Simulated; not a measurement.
**ThTeO (PbFCl-type structure)**

Level of theory: DFT, PBE, scalar-relativistic, no spin polarisation; plane waves to 420 eV with PAW datasets, Γ-centred 8×8×4 mesh, 0.05 eV Gaussian smearing. The datasets are the program's generated set soft_2.

```
CELL_PARAMETERS angstrom
4.03653 0.00000 0.00000
0.00000 4.03653 0.00000
0.00000 0.00000 9.12560
ATOMIC_POSITIONS crystal
Th 0.50000 0.00000 0.14467
Th 0.00000 0.50000 0.85533
O 0.00000 0.00000 0.00000
O 0.50000 0.50000 0.00000
Te 0.50000 0.00000 0.67516
Te 0.00000 0.50000 0.32484
```

The Crystallography Open Database holds a cell of this formula and space group, from which this one stands far in volume, proportions or bonds. The database's entry of this formula in the relaxed cell's space group, P4/nmm, has axes of 4.117 × 4.117 × 7.529 Å and 21.27 Å³/atom (2012), the relaxed one 4.037 × 4.037 × 9.126 Å and 24.78.

```yaml
Space_group: P4/nmm (No. 129)
Volume: 24.78 Å³/atom
f_electrons_orthogonalised_atomic_orbitals: Th 0.71
Formation_energy_from_the_elements_0_K_uncorrected: -2.61 eV/atom
Shear_modulus_Hill: 22 GPa
Young's_modulus: 51 GPa
Poisson's_ratio: 0.17
Elastically_stable: yes
```

Task: Fill in the Bader charges (PBE).

Result: Th 2.33; O -1.34; Te -1.00 e.

Task: Fill in the band gap (PBE).

Result: 0.74 eV.

Within 0.6 eV of the edges the projected states are 70 % Te 5p at the top of the valence band and 47 % Th 5f at the bottom of the conduction band. The conduction edge mixes several shells, so no single label fits the gap.

Semilocal functionals underestimate band gaps, commonly by a third or more. Spin–orbit coupling, which matters for such heavy elements, is left out. The structure is layered, and this functional has no dispersion term, so the layers' spacing is poorly fixed, often too long, and so is what hangs on it.

Wall-clock times with 6 atoms in the input, where recorded: PBE single point, 28 s; PBE fixed-volume relaxation (7 runs), 23 to 33 s each; PBE elastic-constant run, 4.8 min. They ran on 4 threads of Arm Neoverse V2. Launch command: `dft run input.yaml --threads 4 --pin off --max-ram 8192MiB --backend cpu --events-out ev --progress --plain --runs-dir out`. Each time covers all that its run computed. The hosts were shared, so the times are rough. The program was a development build.
